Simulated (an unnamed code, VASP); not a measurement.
**AlRu in VASP and in the unnamed code**

Contents of INCAR:

```
PREC = Accurate
ENCUT = 520
EDIFF = 1E-7
ISMEAR = -1
SIGMA = 0.05
LREAL = False
LASPH = True
NELM = 100
ALGO = Normal
ISIF = 2
LWAVE = False
LCHARG = False
NBANDS = 25
```

The input KPOINTS:

```
regular mesh
0
Gamma
  12 9 9
```

Contents of POSCAR:

```
AlRu
1.0
    0.0000000000      0.0000000000      2.9535694198
    2.9535694198     -2.9535694198      0.0000000000
    2.9535694198      2.9535694198      0.0000000000
Ru Al
2 2
Direct
    0.0000000000      0.0000000000      0.0000000000
    0.0000000000      0.5000000000      0.5000000000
    0.5000000000      0.5000000000      0.0000000000
    0.5000000000      0.0000000000      0.5000000000
```

Input for the unnamed code:

```yaml
crystal:
  lattice:
    - [0.0, 0.0, 2.9535694198]
    - [2.9535694198, -2.9535694198, 0.0]
    - [2.9535694198, 2.9535694198, 0.0]
  atoms:
    - { symbol: Ru, position: [0.0, 0.0, 0.0] }
    - { symbol: Ru, position: [0.0, 0.5, 0.5] }
    - { symbol: Al, position: [0.5, 0.5, 0.0] }
    - { symbol: Al, position: [0.5, 0.0, 0.5] }
kpoints:
  mp_grid: { grid: [12, 9, 9] }
scf:
  occupations: { method: fermi_dirac, width: 0.05 }
hamiltonian:
  xc: lda
  pseudopotentials: { kind: all_electron, lapw: { basis_error: 0.001 } }
output:
  forces: true
  stress: true
  eigenvalues: true
```

Alike in both runs: task single point; functional LDA; k mesh 12 × 9 × 9; occupations fermi-dirac, width 0.05 eV; no spin polarisation.

|  | VASP | unnamed code |
| --- | --- | --- |
| version | VASP 6.6.1 | unnamed code |
| potentials or method | VASP PAW LDA potentials, release 64 (Ru_pv, Al) | all-electron LAPW, scalar-relativistic |
| plane-wave cutoff (eV) | 520 | see its input |

|  | VASP | unnamed code | unnamed code less VASP |
| --- | --- | --- | --- |
| pressure (GPa) | 0.6 | 0.0 | -0.63 |

The unnamed code ran all-electron here, so the differences hold the error of VASP's frozen core and of both bases.

Caveats: the run breaks the cell's symmetry a little (VASP).

How long it took:

|  | VASP | unnamed code |
| --- | --- | --- |
| wall time | not given | 19 s |
| run on | 1 core | 2 threads |
| processor | Intel Xeon 6975P-C (Granite Rapids) | Intel Xeon 6975P-C (Granite Rapids) |
| launch command | `mpirun -np 1 vasp_std > vasp.out` | `dft run input.yaml --threads 2 --pin off --max-ram 4096MiB --backend cpu --events-out ev --progress --plain --runs-dir out` |

Each run was timed once on a host shared with other jobs, which can slow it. A run may also have computed things that aren't shown. The unnamed code was a development build. These times show the scale of the cost.
